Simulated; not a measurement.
## Levels of theory for Ga₂PN (ordering on rocksalt)

All numbers come from a plane-wave code. Values at 0 K without nuclear motion; no magnetic order is allowed, and the phase may be a hypothetical one.

The cell is Ga₂PN as one 4-atom ordering (R-3m) on the rocksalt lattice; cell and atoms were relaxed with r2SCAN. N is surrounded by 6 Ga at 2.22 Å; P is surrounded by 6 Ga at 2.49 Å; Ga is surrounded by 3 N at 2.22 Å and 3 P at 2.49 Å.

Space group R-3m:H (No. 166). a = 3.253 Å, b = 3.253 Å, c = 16.940 Å, α = 90.00°, β = 90.00°, γ = 120.00°

| atom | site | symmetry | x | y | z |
| --- | --- | --- | --- | --- | --- |
| N | 3a | -3m | 0.0000 | 0.0000 | 0.0000 |
| P | 3b | -3m | 0.6667 | 0.3333 | 0.8333 |
| Ga | 6c | 3m | 0.3333 | 0.6667 | 0.9296 |

Relaxed lattice by functional, symmetry kept:
```json
{"functional": "PBE", "k mesh": "8×8×8", "a (Å)": "3.280", "c (Å)": "17.201", "volume (Å³/atom)": "13.35"}
{"functional": "r2SCAN", "k mesh": "8×8×8", "a (Å)": "3.253", "c (Å)": "16.940", "volume (Å³/atom)": "12.93"}
```

Band edges at fixed r2SCAN geometry:
```tsv
level	k mesh	gap (eV)	kind	edges	least direct gap (eV)	rough cost
PBE	10×10×10	none (overlap 2.48)	–	–	–	4 core-seconds
PBE+SOC	10×10×10	none (overlap 2.45)	–	–	–	22 core-seconds
r2SCAN	10×10×10	none (overlap 2.49)	–	–	–	9 core-seconds
```
All runs use a smearing of 0.02 eV.
Wave cutoffs: 420 eV, 500 eV (r2SCAN).
Points off the special ones are mesh points or PBE's searched band edges, reused at the other levels.
Costs come from shared machines and give only the order; PBE's includes the band path.

With r2SCAN the bands overlap by 2.49 eV (counted from 1, band 18 peaks at Γ and band 19 bottoms out at S₂–F (0.60 of the way from S₂)): no gap. With PBE+SOC the bands overlap by 2.45 eV (counted from 1, band 36 peaks at Γ and band 37 bottoms out at S₂–F (0.60 of the way from S₂)): no gap.

No level opens a gap, but no hybrid is among them, and semilocal functionals can close a real gap.

Only the levels marked +SOC include spin-orbit coupling.

Overlapping bands make a metal at that level, for which these meshes are coarse; small forces, stresses and energy differences are uncertain.
